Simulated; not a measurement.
# CuNi: the cost of one run

Computed with an electronic-structure code (DFT PBE, scalar-relativistic, plane waves, PAW, unless a step names another level, unless a step's input says otherwise).

3 further runs of the same task are left out: 2 that didn't finish, 1 set aside as unsound or not needed.

## 1. The structure to begin with

The structure is tetragonal, space group P4/mmm (No. 123). Conventional cell: a = 2.529 Å, b = 2.529 Å, c = 10.689 Å, α = 90.00°, β = 90.00°, γ = 90.00°. Cu (site symmetry 4mm) is surrounded by 8 Cu at 2.53 to 2.57 Å and 4 Ni at 2.54 Å. Around Cu (site symmetry 4/mmm) lie 12 Cu at 2.53 to 2.57 Å. Ni (site symmetry 4mm) has 8 Ni at 2.47 to 2.53 Å and 4 Cu at 2.54 Å as nearest neighbours. Around Ni (site symmetry 4/mmm) lie 12 Ni at 2.47 to 2.53 Å.

As a file:

```
CELL_PARAMETERS angstrom
2.52869 0.00000 0.00000
0.00000 2.52869 0.00000
0.00000 0.00000 10.68917
ATOMIC_POSITIONS crystal
Cu 0.50000 0.50000 0.82751
Cu 0.00000 0.00000 0.00000
Cu 0.50000 0.50000 0.17249
Ni 0.00000 0.00000 0.65922
Ni 0.00000 0.00000 0.34078
Ni 0.50000 0.50000 0.50000
```

It came out lowest among 12 distinct ends of the trial cells. At a tolerance of 0.05 Å it has space group P4/mmm (No. 123). Site moments: 0.0 0.0 0.0 0.5 0.5 0.7 μB.

## 2. Tight relaxation for the response runs, on the response runs' mesh and smearing

The input, input.yaml:

```yaml
crystal:
  lattice:
    - [2.5286861301, 0.0, 0.0]
    - [0.0, 2.5286861301, 0.0]
    - [0.0, 0.0, 10.6891680973]
  atoms:
    - { symbol: Cu, position: [0.5, 0.5, 0.8275050305] }
    - { symbol: Cu, position: [0.0, 0.0, 0.0] }
    - { symbol: Cu, position: [0.5, 0.5, 0.1724949695] }
    - { symbol: Ni, position: [0.0, 0.0, 0.659216301], spin: 0.59 }
    - { symbol: Ni, position: [0.0, 0.0, 0.340783699], spin: 0.59 }
    - { symbol: Ni, position: [0.5, 0.5, 0.5], spin: 0.75 }
basis:
  ecutwfc: 420
kpoints:
  mp_grid: { grid: [12, 12, 4] }
hamiltonian:
  xc: pbe
scf:
  occupations: { method: gaussian, width: 0.1 }
output:
  forces: true
  stress: true
  eigenvalues: true
  populations: true
  write_density: true
  write_potential: true
  elf: true
  volumetric_format: npy
magnetization:
  spin_polarized: true
relax:
  adjacent_minimum: "off"
  f_tol: 0.001
  max_steps: 60
  cell: { stress_tol: 0.01 }
```

Run with:

```console
dft run input.yaml --threads 3 --pin off --max-ram 7680MiB --backend cpu --events-out ev --progress --plain --runs-dir out
```

**Question.** How long does this run take on 3 threads of Arm Neoverse V1, shared host, and how much memory does it need?

About 2.5 min, with a peak of 0.85 GiB.
